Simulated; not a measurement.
All numbers below come from DFT PBE, scalar-relativistic, plane waves, PAW. All cells share a 420 eV cutoff and Γ-centred k meshes spaced at most about 0.3 Å⁻¹ (about 0.25 or finer for metals, 2π included). No spin polarisation.

Each guess is relaxed in cell and atoms at zero pressure, on a coarse mesh first where it starts far from rest and then on a converged one. The steps can't lower the symmetry of the start, but it can rise. Energies are static (0 K, no zero-point motion).

Two unrelaxed guesses for NbIn2Se3:

A.

```yaml
crystal:
  lattice:
    - [4.92783, 0.00000, 0.00000]
    - [0.00000, 4.92783, 0.00000]
    - [0.00000, 0.00000, 7.66260]
  atoms:
    - { symbol: Nb, position: [0.50000, 0.50000, 0.50000] }
    - { symbol: In, position: [0.50000, 0.00000, 0.50000] }
    - { symbol: In, position: [0.00000, 0.50000, 0.50000] }
    - { symbol: Se, position: [0.50000, 0.50000, 0.00000] }
    - { symbol: Se, position: [0.50000, 0.50000, 0.76698] }
    - { symbol: Se, position: [0.50000, 0.50000, 0.23302] }
```

B.

```yaml
crystal:
  lattice:
    - [4.90816, 0.00000, 0.00000]
    - [-2.45408, 4.25059, 0.00000]
    - [0.00000, 0.00000, 8.74940]
  atoms:
    - { symbol: Nb, position: [0.00000, 0.00000, 0.50000] }
    - { symbol: In, position: [0.33333, 0.66667, 0.09362] }
    - { symbol: In, position: [0.66667, 0.33333, 0.90638] }
    - { symbol: Se, position: [0.33333, 0.66667, 0.75431] }
    - { symbol: Se, position: [0.66667, 0.33333, 0.24569] }
    - { symbol: Se, position: [0.00000, 0.00000, 0.00000] }
```

Question: Which guess leads to the lower structure, and by how much?

Answer: B ends lower, by 0.68 eV/atom. A: P4/mmm at 31.0 Å³/atom → P4/mmm at 50.6 Å³/atom; B: P-3m1 at 30.4 Å³/atom → P-3m1 at 26.4 Å³/atom. Counting Se atoms around In and Nb (those within 1.25 times the shortest such distance or 1.15 times the sum of covalent radii; the shortest distance is added where it is long for a bond), the end of A has Nb 2, In 4 from 3.7 Å and the end of B has Nb 6, In 3. The end of A holds Se–Se units of three or more atoms (shortest 2.47 Å); in the end of B the shortest Se–Se distance is 3.65 Å. End of A. Conventional cell: a = 5.587 Å, c = 9.732 Å. Around Nb lie 2 Se at 2.40 Å and 4 In at 2.79 Å; around In lie 2 Nb at 2.79 Å; Se on a site of symmetry 4/mmm has 2 Se at 2.47 Å; 1 more site not described. End of B. Conventional cell: a = 3.652 Å, c = 13.731 Å. Nb has 6 Se at 2.65 Å; In has 3 Se at 2.89 Å; Se on a site of symmetry 3m has 3 Nb at 2.65 Å; 1 more site not described.

Cells without such a test can be saddle points. Shaken at random and relaxed again, the end of B came back. No dispersion correction is applied, so the spacing and binding between layers, chains or molecules are poorly described (P-3m1), and this can change margins and order among such cells. In P-3m1, P4/mmm an odd number of electrons in the primitive cell allows no gap without spin; a larger cell or a magnetic state could open one. A magnetic state wasn't ruled out in cells without spin, among them P-3m1, P4/mmm.
